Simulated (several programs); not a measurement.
# What each method gives for Na2Te (antifluorite)

Na2Te (antifluorite), relaxed with r2SCAN in the unnamed code, was computed with several methods. It is cubic, Fm-3m (No. 225); conventional cell a = 7.278 Å, 32.13 Å³ an atom. Te has 8 Na at 3.15 Å; Na has 4 Te at 3.15 Å. (Simulation; spin polarisation is off.)

Space group Fm-3m (No. 225). a = 7.278 Å, b = 7.278 Å, c = 7.278 Å, α = 90.00°, β = 90.00°, γ = 90.00°

| atom | site | symmetry | x | y | z |
| --- | --- | --- | --- | --- | --- |
| Te | 4a | m-3m | 0.0000 | 0.0000 | 0.0000 |
| Na | 8c | -43m | 0.2500 | 0.7500 | 0.7500 |

Gaps and times are for a single point on this cell; volume and bulk modulus come from each method's own relaxation or energy curve at fixed shape. Times are rough, from shared hosts (Arm Neoverse V2; Intel Xeon 6975P-C), and each method has its own mesh and cell size. A dagger marks a closed or tiny gap in a crystal that DFT finds insulating: a failure of the method or a wrong SCF state. PM6 (MOPAC), PM7 (MOPAC), GFN1-xTB (tblite), GFN2-xTB (tblite) treat a cluster of cells at its zone centre, which samples few k points: where these miss a band edge, the gap comes out too large for that reason alone. Gaps from k meshes are read at a limited set of points (mesh, symmetry points, PBE's band edges), so each method's own least gap may be somewhat smaller. xTB and the PM methods were fitted mostly to molecules, and can miss a solid's gap by electronvolts. Minimal bases can be far off for gaps. Times of the plane-wave ladder aren't listed, since it ran on unlike processors and cards. GLLB-SC's gap includes the derivative discontinuity. G0W0 is at finite bands, cutoff and mesh. d marks a direct gap, i an indirect one (no mark: not told apart), a dash a value that wasn't computed or didn't pass its checks.

```csv
method,kind,gap (eV),own volume (Å³/atom),bulk modulus (GPa),atoms computed,processor time
light PBE (260 eV and a coarse mesh),light plane-wave,2.00 d,–,–,3,0.66 s
PM7 (MOPAC),semi-empirical,10.92,–,–,cluster,–
PBE,semilocal,2.09 d,32.84,19,3,–
PM6 (MOPAC),semi-empirical,6.22,–,–,cluster,–
GFN1-xTB (tblite),tight binding,2.38,29.48,28,cluster,–
GFN2-xTB (tblite),tight binding,0.00†,–,–,cluster,–
r2SCAN,semilocal,2.67 d,32.13,21,3,–
PBE/SZV (CP2K),small basis,1.40 d,–,–,3,–
GLLB-SC (GPAW),model potential,4.51,–,–,3,–
PBE/DZVP (CP2K),small basis,1.95 d,–,–,3,–
PBE/single zeta (GPAW),small basis,1.96 d,–,–,3,–
G0W0@r2SCAN (140 eV screening cutoff),many-body,3.80,–,–,3,–
G0W0@PBE (210 eV screening cutoff),many-body,3.46,–,–,3,–
```

Against r2SCAN (2.67 eV) and with closed or daggered gaps left aside, the nearest gap at the points sampled is that of GFN1-xTB (tblite) (-0.29 eV) and the farthest that of PM7 (MOPAC) (+8.25 eV). r2SCAN is only a yardstick of convenience: semilocal gaps usually lie below measured ones, which GLLB-SC and hybrids aim to mend.

Volumes against r2SCAN's: PBE +2.2 %, GFN1-xTB (tblite) -8.3 %.

No spin-orbit coupling is included; it can move band edges with weight on the heavy atoms by tenths of an eV.
